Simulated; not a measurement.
# CdHg₃Se₄: stable or not

The structure comes from a generated guess, relaxed at this level; another structure or a mixture of phases may lie lower.

Method: DFT PBE, scalar-relativistic, plane waves, PAW. Settings of the last relaxation (8-atom cell): 420 eV, 6×6×6 k points, Gaussian smearing of 0.10 eV, no spin polarisation.

```
Cd Hg Se
1.0
     6.24447    0.00000    0.00000
     0.00000    6.24447    0.00000
     0.00000    0.00000    6.24447
Cd Hg Se
1 3 4
Direct
  0.00000 0.00000 0.00000
  0.50000 0.00000 0.50000
  0.50000 0.50000 0.00000
  0.00000 0.50000 0.50000
  0.75150 0.24850 0.24850
  0.75150 0.75150 0.75150
  0.24850 0.24850 0.75150
  0.24850 0.75150 0.24850
```

Formation energies are uncorrected and refer to the elements' standard structures at the same level. The references include crystalline Hg.

**Question.** These tests were run: energy against the elements; random kick, then relaxation without symmetry; phonons at Γ; elastic tensor. What do they show?

**Answer.**

| test | result |
| --- | --- |
| energy against the elements | −0.32 eV/atom |
| random kick, then relaxation without symmetry | returns |
| phonons at Γ | lowest optical mode 18 cm⁻¹ |
| elastic tensor | least eigenvalue 15 GPa |

It fails none of these tests outright. Whether a mixture of other phases lies lower isn't tested here. Phonons away from Γ weren't computed. Undecided within the accuracy: elastic tensor.

Spin–orbit coupling, which can matter for Hg, is left out. The reference form of Se is held partly by dispersion forces, which this level lacks. The kick test ran on a coarse mesh. The run for the phonons used a 6×6×6 k mesh and Fermi–Dirac smearing of 0.15 eV. The run for the elastic tensor used a 6×6×6 k mesh and Fermi–Dirac smearing of 0.15 eV.

Wall-clock times, where recorded: PBE single point (8 atoms), 7.4 s; PBE cell relaxation (8 atoms), 46 s; PBE phonon run, 17 min; PBE elastic-constant run (8 atoms), 21 min. They ran on 4 threads of Arm Neoverse N1. Launch command: `dft run input.yaml --threads 4 --pin off --max-ram 8192MiB --backend cpu --events-out ev --progress --plain --runs-dir out`. This isn't a like-for-like benchmark. The hosts were shared, and the program was a development build.
